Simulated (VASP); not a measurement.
Wanted: the native input for a VASP 6.6.1 run.

- Task: work function
- Functional: LDA
- Potentials or basis: VASP PAW LDA potentials, release 64 (Na_pv, F)
- Cutoff: 520 eV
- k mesh: 8 × 8 × 1
- Occupations: gaussian, width 0.03 eV
- Spin: no spin polarisation
- Dipole correction: yes
- Further INCAR settings: ALGO = Normal; EDIFF = 1e-07

The structure of NaF lies in POSCAR:

```
NaF                                     
1.0
    3.1797460600      0.0000000000      0.0000000000
    0.0000000000      3.1797460600      0.0000000000
    0.0000000000      0.0000000000     25.2421000000
  Na              F             
     6     6
Direct
     0.0000000000000000    0.0000000000000000    0.2774110367407542
     0.5000000000000000    0.5000000000000000    0.3661259237363182
     0.0000000000000000    1.0000000000000000    0.4554678193707810
     0.5000000000000000    0.5000000000000000    0.5445321806292190
     0.0000000000000000    0.0000000000000000    0.6338740762636816
     0.5000000000000000    0.5000000000000000    0.7225889632592456
     0.5000000000000000    0.5000000000000000    0.2767488297825692
     0.0000000000000000    0.0000000000000000    0.3662871486327959
     0.5000000000000000    0.5000000000000000    0.4553594621550521
     0.0000000000000000    0.0000000000000000    0.5446405378449479
     0.5000000000000000    0.5000000000000000    0.6337128513672043
     0.0000000000000000    0.0000000000000000    0.7232511702174307
```

The cell was built by a generator and needn't be a form met in nature.

One way to write it, as run:

INCAR

```
SYSTEM = NaF
ALGO = Normal ; DIPOL = 0.5 0.5 0.500
EDIFF = 1E-7 ; ENCUT = 520
IDIPOL = 3 ; ISIF = 2
ISMEAR = 0 ; KPAR = 4
LASPH = .True. ; LCHARG = .True.
LDIPOL = .True. ; LREAL = .False.
LVACPOTAV = .True. ; LVHAR = .True.
LWAVE = .False. ; NELM = 60
PREC = Accurate ; SIGMA = 0.03
```

KPOINTS

```
k-points
0
Gamma
  8 8 1
  0 0 0
```

Potentials or basis: VASP PAW LDA potentials, release 64 (Na_pv, F).

Launch:

```sh
$ cat potpaw_LDA.64/Na_pv/POTCAR potpaw_LDA.64/F/POTCAR > POTCAR
$ mpirun -np 4 vasp_std > vasp.out
```

Results of the run:

The largest force is 0.009 eV/Å and the band gap on the k mesh is 6.00 eV, direct. The ionisation potential of the upper face is 7.18 eV.

Run time: 58 s on 4 MPI ranks on AMD EPYC 9R45 96-Core Processor (Zen 5) (shared host), peak memory 0.31 GiB a rank.
